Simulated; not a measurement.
Computed with an electronic-structure code, DFT PBE, scalar-relativistic, plane waves, PAW. All cells share a 420 eV cutoff and Γ-centred k meshes spaced at most about 0.3 Å⁻¹ (about 0.25 or finer for metals, 2π included). No spin polarisation.

These are static total energies at zero pressure.

Two relaxed structures of WS:

A.

```
CELL_PARAMETERS angstrom
3.00789 0.00000 0.00000
0.00000 3.00789 0.00000
0.00000 0.00000 3.00789
ATOMIC_POSITIONS crystal
W 0.50000 0.50000 0.50000
S 0.00000 0.00000 0.00000
```

B.

```
CELL_PARAMETERS angstrom
1.46691 -6.85910 0.00000
1.46691 6.85910 0.00000
0.00000 0.00000 4.01171
ATOMIC_POSITIONS crystal
W 0.79879 0.20121 0.75000
W 0.20121 0.79879 0.25000
S 0.63331 0.36669 0.75000
S 0.36669 0.63331 0.25000
```

Task: Which form is favoured at zero pressure, and by what margin per atom?

Result: B is lower, by 41 meV/atom. A has the caesium chloride type, space group Pm-3m (No. 221), 13.6 Å³/atom and no gap on its mesh; B has space group Cmcm (No. 63), 20.2 Å³/atom and no gap. Counting S atoms around W (those within 1.25 times the shortest such distance or 1.15 times the sum of covalent radii; a plus sign parts nearer from farther groups), A has W 8 and B has W 1+4. Even the lower one lies +0.18 eV/atom against the reference forms of the elements (uncorrected), so neither is stable at this level. In A, W has 8 S at 2.60 Å and 6 W at 3.01 Å; S has 8 W at 2.60 Å and 6 S at 3.01 Å. In B, W is surrounded by 1 S at 2.27 Å, 4 S at 2.65 Å and 6 W at 2.82–2.93 Å; S has 1 W at 2.27 Å, 4 W at 2.65 Å and 2 S at 2.93 Å. Both come from invented guesses. The lowest form computed isn't among them: it has space group R3m (No. 160), 16.1 Å³/atom and lies 0.39 eV/atom below the best shown.

Weakly bound directions are ill-defined at this level, which has no dispersion term (Cmcm), and this can change margins and order among such cells. Spin–orbit coupling, which can matter for W, is left out. Cells relaxed within their symmetry can be saddle points. Some candidate types were left out of the draw beforehand, so a known form may be missing.
